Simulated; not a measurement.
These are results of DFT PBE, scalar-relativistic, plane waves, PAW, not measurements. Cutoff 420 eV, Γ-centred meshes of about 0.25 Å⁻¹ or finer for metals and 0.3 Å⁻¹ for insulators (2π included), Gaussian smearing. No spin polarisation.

These are static total energies at zero pressure.

Compare these two cells of B₆N, each relaxed at this level.

1.

```
B N
1.0
     3.00551    0.00000    0.00000
    -1.50276    2.60285    0.00000
     0.00000    0.00000    6.45397
B N
6 1
Cartesian
  0.0000 0.0000 5.1112
  0.0000 0.0000 1.3428
  0.0000 1.7352 4.1480
  0.0000 1.7352 2.3060
  1.5028 0.8676 2.3060
  1.5028 0.8676 4.1480
  0.0000 0.0000 0.0000
```

2.

```
B N
1.0
     3.26292    0.00000    0.00000
    -0.63183    4.35923    0.00000
    -0.96213   -1.39680    4.71900
B N
6 1
Direct
  0.39670 0.40932 0.21122
  0.60330 0.59068 0.78878
  0.17379 0.65073 0.97517
  0.82621 0.34927 0.02483
  0.50000 0.00000 0.00000
  0.00000 0.00000 0.00000
  0.50000 0.50000 0.50000
```

**Question.** Which form is favoured at zero pressure, and by what margin per atom?

**Answer.** Cell 1 is lower, by 62 meV/atom. Cell 1 has space group P6/mmm (No. 191), 7.2 Å³/atom and no gap on its mesh; cell 2 has space group P-1 (No. 2), 9.6 Å³/atom and no gap. Cell 1 and cell 2 both hold B–B nets. The denser one is the lower, and pressure would at first widen the difference. Even the lower one lies +0.23 eV/atom against the reference forms of the elements (uncorrected), so neither is stable at this level. In cell 1, B on a site of symmetry 6mm is surrounded by 1 N at 1.34 Å and 6 B at 1.98 Å; B on a site of symmetry 3m has 3 B at 1.74 Å, 1 B at 1.84 Å and 3 B at 1.98 Å; N is surrounded by 2 B at 1.34 Å. In cell 2, around B on a site of symmetry 1 lie 1 N at 1.36 Å and 5 B at 1.84–1.98 Å; B on a second site of symmetry 1 is surrounded by 3 B at 1.70–1.72 Å and 3 B at 1.84–1.89 Å; N has 2 B at 1.36 Å; 2 more sites not described. Both come from trial cells of a structure search, whose lowest cell (R-3m, 7.5 Å³/atom) lies 0.57 eV/atom below the lower of the two.

Trial moments fell under 0.15 μB along the way in P6/mmm and P-1; another start might hold them. Cells relaxed within their symmetry can be saddle points. Some candidate types were left out of the draw beforehand, so a known form may be missing.

Wall times, where recorded: PBE single point (4 runs, 7 atoms), 13 to 42 s each; PBE cell relaxation (3 runs, 7 to 14 atoms), 68 s to 6 min each. They ran on one thread of Intel Xeon at 2.5 GHz (Skylake/Cascade Lake). Launch command: `dft run input.yaml --threads 1 --pin off --max-ram 2560MiB --backend cpu --events-out ev --progress --plain --runs-dir out`. Each time covers all that its run computed. The hosts were shared, and the program was a development build.
